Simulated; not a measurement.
Method: DFT PBE, scalar-relativistic, plane waves, PAW. Settings: cutoff 420 eV, Γ-centred meshes spaced at most about 0.3 Å⁻¹, and about 0.25 Å⁻¹ or finer for metals (2π included), Gaussian smearing. Spin is collinear in cells that carry moments; the others ran without spin or lost their moments.

These are static total energies at zero pressure.

**Question.** Order these relaxed structures of ScSb₃S by energy, lowest first, with the energy over the lowest of them.
A.
(no moments)
```
Sc Sb S
1.0
     6.19990    0.00000    0.00000
    -3.09995    5.36927    0.00000
     0.00000    0.00000    4.81073
Sc Sb S
1 3 1
Direct
  0.00000 0.00000 0.00000
  0.50000 0.00000 0.00000
  0.00000 0.50000 0.00000
  0.50000 0.50000 0.00000
  0.00000 0.00000 0.50000
```

B.
(no moments)
```
Sc Sb S
1.0
     4.57368    0.00000    0.00000
     0.00000    4.57368    0.00000
     0.00000    0.00000    7.73571
Sc Sb S
1 3 1
Direct
  0.00000 0.00000 0.18687
  0.50000 0.50000 0.10288
  0.00000 0.50000 0.42556
  0.50000 0.00000 0.42556
  0.50000 0.50000 0.62702
```

C.
(no moments)
```
Sc Sb S
1.0
     3.68597    2.12810    3.22546
    -3.68597    2.12810    3.22546
     0.00000   -4.25619    3.22546
Sc Sb S
1 3 1
Direct
  0.97182 0.97182 0.97182
  0.46620 0.84357 0.15874
  0.15874 0.46620 0.84357
  0.84357 0.15874 0.46620
  0.52856 0.52856 0.52856
```

D.
(no moments)
```
Sc Sb S
1.0
     3.88885    0.00000    0.00000
     0.00000    3.88885    0.00000
     0.00000    0.00000   11.24822
Sc Sb S
1 3 1
Direct
  0.00000 0.00000 0.50000
  0.50000 0.50000 0.21657
  0.50000 0.50000 0.78343
  0.50000 0.50000 0.50000
  0.50000 0.50000 0.00000
```

E.
(parallel moments up to 0.8 μB)
```
Sc Sb S
1.0
     5.42323    0.00000    0.00000
     0.00000    5.42323    0.00000
     0.00000    0.00000    5.42323
Sc Sb S
1 3 1
Direct
  0.50000 0.50000 0.50000
  0.00000 0.50000 0.50000
  0.50000 0.00000 0.50000
  0.50000 0.50000 0.00000
  0.00000 0.00000 0.00000
```

**Answer.** A (0 meV/atom), B (59 meV/atom), C (80 meV/atom), D (322 meV/atom), E (655 meV/atom). Forms: A P6/mmm; B P4mm; C R3; D P4/mmm; E antiperovskite type, Pm-3m. Counting S or Sb atoms around Sc (for each partner element, those within 1.25 times its shortest distance or 1.15 times the sum of covalent radii, where it is the nearest in units of that sum or under 1.3; a plus sign parts groups by distance over the sum of covalent radii): A has Sc 2+6; B has Sc 8; C has Sc 6; D has Sc 4; E has Sc 6. All come from invented guesses.

For metals, differences of a few meV/atom aren't resolved. Weakly bound directions are ill-defined at this level, which has no dispersion term (P4mm), and this can change margins and order among such cells. Spin–orbit coupling, which can matter for Sb, is left out. Another magnetic order may lie lower. Cells relaxed within their symmetry can be saddle points. Some candidate types were left out of the draw beforehand, so a known form may be missing.
